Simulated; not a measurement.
# Na3InF6 from NaF and InF3: reaction energy from a Python script

Computed with an electronic-structure code, driven from Python. Level of theory: DFT PBEsol, plane waves, PAW.

## (1) The system

Na3InF6 Fm-3m: It takes space group Fm-3m (No. 225, cubic). The conventional cell has a = 8.570 Å, b = 8.570 Å, c = 8.570 Å, α = 90.00°, β = 90.00°, γ = 90.00°. Na (site symmetry -43m) is surrounded by 12 F at 3.03 Å. Na (site symmetry m-3m) has 6 F at 2.20 Å as nearest neighbours. Around In (site symmetry m-3m) lie 6 F at 2.09 Å.

NaF Fm-3m: The structure is cubic, space group Fm-3m (No. 225). Conventional cell: a = 4.640 Å, b = 4.640 Å, c = 4.640 Å, α = 90.00°, β = 90.00°, γ = 90.00°. Around Na (site symmetry m-3m) lie 6 F at 2.32 Å. F (site symmetry m-3m) has 6 Na at 2.32 Å as nearest neighbours.

InF3 R-3c: Symmetry: R-3c, No. 167, trigonal system. Conventional cell: a = 5.410 Å, b = 5.410 Å, c = 14.378 Å, α = 90.00°, β = 90.00°, γ = 120.00°. In (site symmetry -3) has 6 F at 2.05 Å as nearest neighbours. F (site symmetry 2) has 2 In at 2.05 Å as nearest neighbours.

The script holds or builds the structure itself.

## (2) The script

Input file na3inf6_reaction.py:

```python
"""Reaction energy of Na3InF6 from NaF and InF3, at the given cells."""

from collections import Counter
import warnings

import dft as az
import numpy as np
from pymatgen.analysis.reaction_calculator import ComputedReaction
from pymatgen.entries.computed_entries import ComputedEntry

PHASES = {
    "Na3InF6 Fm-3m": (
        [(0.0, 4.284763, 4.284763), (4.284763, 0.0, 4.284763), (4.284763, 4.284763, 0.0)],
        [
            ("Na", (0.25, 0.25, 0.25)),
            ("Na", (0.75, 0.75, 0.75)),
            ("Na", (0.5, 0.5, 0.5)),
            ("In", (0.0, 0.0, 0.0)),
            ("F", (0.243308, 0.243308, 0.756692)),
            ("F", (0.243308, 0.756692, 0.756692)),
            ("F", (0.756692, 0.756692, 0.243308)),
            ("F", (0.243308, 0.756692, 0.243308)),
            ("F", (0.756692, 0.243308, 0.756692)),
            ("F", (0.756692, 0.243308, 0.243308)),
        ],
    ),
    "NaF Fm-3m": (
        [(0.0, 2.32, 2.32), (2.32, 0.0, 2.32), (2.32, 2.32, 0.0)],
        [
            ("Na", (0.0, 0.0, 0.0)),
            ("F", (0.5, 0.5, 0.5)),
        ],
    ),
    "InF3 R-3c": (
        [(2.70515, 1.561819, 4.7925), (-2.70515, 1.561819, 4.7925), (0.0, -3.123638, 4.7925)],
        [
            ("In", (0.0, 0.0, 0.0)),
            ("In", (0.5, 0.5, 0.5)),
            ("F", (0.8584, 0.6416, 0.25)),
            ("F", (0.25, 0.8584, 0.6416)),
            ("F", (0.6416, 0.25, 0.8584)),
            ("F", (0.1416, 0.3584, 0.75)),
            ("F", (0.75, 0.1416, 0.3584)),
            ("F", (0.3584, 0.75, 0.1416)),
        ],
    ),
}


def build(vectors, sites):
    crystal = az.Crystal(lattice=az.Lattice.of(vectors))
    for symbol, position in sites:
        crystal = crystal.atom(symbol, position)
    return crystal


def solve(name, crystal):
    calc = (
        crystal.calculation()
        .functional("PBEsol")
        .scf(tolerance=1e-08)
        .basis(520)
        .kpoints(spacing=0.36)
        .occupations("fermi_dirac", width=0.02)
        .stress()
    )
    return calc.run()


def counts(outcome):
    return Counter(site.symbol for site in outcome.lattice.sites)


def volume_per_atom(outcome):
    return abs(np.linalg.det(outcome.lattice.cell_ang)) / len(outcome.lattice.sites)

warnings.simplefilter("ignore")

phases = {name: build(*cell) for name, cell in PHASES.items()}

done = {name: solve(name, crystal) for name, crystal in phases.items()}

entry = {name: ComputedEntry(dict(counts(o)), o.report["energy_sigma0_ev"]) for name, o in done.items()}
reaction = ComputedReaction([entry["NaF Fm-3m"], entry["InF3 R-3c"]], [entry["Na3InF6 Fm-3m"]])
reaction.normalize_to(entry["Na3InF6 Fm-3m"].composition.reduced_composition)
print(reaction)
print("energy per formula unit of the product:", round(reaction.calculated_reaction_energy, 4), "eV")
for name, o in done.items():
    print(f"  {name:18s} {volume_per_atom(o):7.3f} A^3/atom")
```

## (3) The input behind the calls

The engine receives this input (first run):

```yaml
crystal:
  lattice:
    - [0.0, 4.284763, 4.284763]
    - [4.284763, 0.0, 4.284763]
    - [4.284763, 4.284763, 0.0]
  atoms:
    - { symbol: Na, position: [0.25, 0.25, 0.25] }
    - { symbol: Na, position: [0.75, 0.75, 0.75] }
    - { symbol: Na, position: [0.5, 0.5, 0.5] }
    - { symbol: In, position: [0.0, 0.0, 0.0] }
    - { symbol: F, position: [0.243308, 0.243308, 0.756692] }
    - { symbol: F, position: [0.243308, 0.756692, 0.756692] }
    - { symbol: F, position: [0.756692, 0.756692, 0.243308] }
    - { symbol: F, position: [0.243308, 0.756692, 0.243308] }
    - { symbol: F, position: [0.756692, 0.243308, 0.756692] }
    - { symbol: F, position: [0.756692, 0.243308, 0.243308] }
basis:
  ecutwfc: 520.0
kpoints:
  mp_grid:
    kspacing: 0.36
hamiltonian:
  xc: pbesol
scf:
  convergence:
    dr2_threshold: 1.0e-08
  occupations:
    method: fermi_dirac
    width: 0.02
output:
  stress: true
```

## (4) Launch

Run with:

```sh
$ python na3inf6_reaction.py
```

Q: Estimate wall time and peak memory on 1 thread of Arm Neoverse N1, shared host.

About 19 s, with a peak of 0.63 GiB.
